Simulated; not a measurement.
## Structure search for Zr4Sb

Level of theory: DFT PBE, scalar-relativistic, plane waves, PAW. All cells share a 420 eV cutoff and Γ-centred k meshes spaced at most about 0.3 Å⁻¹ (about 0.25 or finer for metals, 2π included). No spin polarisation.

Energies over the elements count from the elements' standard structures at the same level, with no fitted energy shifts.

All energies are static (0 K, no zero-point motion). Only the structures computed here compete, so a lower one can exist. These runs have no spin–orbit coupling, which can matter for Sb.

Invented guesses were relaxed alike, and ends that match in structure were merged. ΔE counts from the first row. Coordination counts Zr atoms around Sb (those within 1.25 times the shortest such distance or 1.15 times the sum of covalent radii; a plus sign parts nearer from farther groups).

| # | reached from | type and space group | atoms | Å³/atom | coordination | ΔE (meV/atom) | gap on mesh (eV) |
| --- | --- | --- | --- | --- | --- | --- | --- |
| 1 | PtPb4 type (P4/nbm) | P4/nbm (No. 125) | 10 | 24.4 | Sb 8 | 0 | 0.00 |
| 2 | Tl4Sn type (R-3m) | R-3m (No. 166) | 5 | 23.6 | Sb 6 | 119 | 0.00 |
| 3 | random cell | I4/mmm (No. 139) | 5 | 23.7 | Sb 8+8 | 328 | 0.00 |

The lowest: Space group P4/nbm (No. 125), tetragonal, a = 6.551 Å, c = 5.696 Å. Zr is surrounded by 1 Zr at 2.82 Å, 2 Sb at 2.92 Å, 3 Zr at 3.19–3.29 Å and 7 Zr at 3.52–3.66 Å; around Sb lie 8 Zr at 2.92 Å. Its energy over the elements is −0.22 eV/atom. A negative formation energy is needed for stability but isn't enough: competing phases decide. An observed structure of this formula, if there is one, may be missing.

```cif
data_structure
_symmetry_space_group_name_H-M 'P4/nbm:1'
_symmetry_Int_Tables_number 125
_cell_length_a 6.5511
_cell_length_b 6.5511
_cell_length_c 5.6957
_cell_angle_alpha 90.000
_cell_angle_beta 90.000
_cell_angle_gamma 90.000
_cell_volume 244.44
loop_
_atom_site_label
_atom_site_type_symbol
_atom_site_symmetry_multiplicity
_atom_site_Wyckoff_symbol
_atom_site_fract_x
_atom_site_fract_y
_atom_site_fract_z
_atom_site_occupancy
Zr1 Zr 8 m 0.65219 0.84781 0.26979 1
Sb1 Sb 2 a 0.50000 0.50000 0.00000 1
```

The second: Space group R-3m (No. 166), trigonal, a = 3.340 Å, c = 36.629 Å. Zr on its first site has 3 Sb at 3.04 Å, 3 Zr at 3.13 Å and 6 Zr at 3.34 Å; around Zr on its second site lie 12 Zr at 3.13–3.34 Å; around Sb lie 6 Zr at 3.04 Å and 6 Sb at 3.34 Å. Counting Zr atoms around Sb, the first has Sb 8 and the second has Sb 6. Cells relaxed within their symmetry can be saddle points.

Space group R-3m:H (No. 166). a = 3.340 Å, b = 3.340 Å, c = 36.629 Å, α = 90.00°, β = 90.00°, γ = 120.00°
```
atom  site  symmetry       x       y       z
  Zr    6c        3m  0.3333  0.6667  0.0641
  Zr    6c        3m  0.6667  0.3333  0.1315
  Sb    3a       -3m  0.0000  0.0000  0.0000
```

Some structure types and database cells were kept out of the candidates from the start, so a known form may be missing.
